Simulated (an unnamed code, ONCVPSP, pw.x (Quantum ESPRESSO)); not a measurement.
From atom to crystal: ONCV potential for aluminium (Al)

Al (Z = 13), optimised norm-conserving Vanderbilt (ONCV), made with ONCVPSP 4.0.1.1 (patched build) (LDA (Perdew-Wang 92), scalar-relativistic). Core [Ne], reference 3s1 (charge +2). Waves: 3s: rc 1.85 bohr, ncon 3, nbas 6, qcut 3.7 1/bohr, 3 projectors, debl 1.9 Ha; p scattering state at 0.36 Ha: rc 1.65 bohr, ncon 4, nbas 9, qcut 4.1 1/bohr, 1 projector; d scattering state at 0.2 Ha: rc 1.45 bohr, ncon 3, nbas 8, qcut 7 1/bohr, 2 projectors, debl 1.5 Ha. Local part: polynomial inside 1.10 bohr (lpopt 5, dvloc0 0 Ha). Core correction: none.

In the p channel the program set the typed energies aside and used 0.050 Ha.

Crystal test: bcc Al in pw.x 7.5, no spin, 14³ k-points, Fermi–Dirac smearing 0.01 Ry, cutoffs 35/140 Ry. The reference is all-electron LAPW (unnamed code) with the same functional, mesh and smearing; V0 and B0 come from Birch–Murnaghan fits to the pressures at five volumes. Errors are pseudo minus all-electron; Δ is the rms difference of the E(V) curves that follow from these fits, minima aligned, over ±6 % about the mean V0. Mesh and smearing are coarse, so the numbers serve the comparison and aren't converged zero-temperature values; the lattice is a test structure that the element need not adopt.

| V (Å³/atom) | P all-electron (GPa) | P pseudo (GPa) |
| --- | --- | --- |
| 15.411 | 4.35 | -4.21 |
| 15.816 | 2.08 | -5.85 |
| 16.222 | 0.10 | -7.26 |
| 16.628 | -1.63 | -8.47 |
| 17.033 | -3.14 | -9.51 |

All-electron: a0 = 3.191 Å (V0 = 16.24 Å³/atom), B0 = 73.6 GPa.

Pseudopotential: mean pressure error (GPa): -7.41. The pressure does not cross zero within the volumes sampled, so no fit is given. This is a poor potential for the solid.

Question: At the middle volume, how do free energy and pressure move when the wave cutoff is lowered (ecutrho kept at four times it)?

Answer:

| cutoff (Ry) | shift of F (meV/atom) | shift of P (GPa) |
| --- | --- | --- |
| 16 | +40.8 | -0.30 |
| 21 | +14.1 | -0.14 |
| 28 | +2.5 | -0.04 |

The run at the middle volume (104 k-points, 9 iterations) took about 4.8 s on one core of a shared host (Neoverse-N1, 64 threads, 124 GiB, load 58).
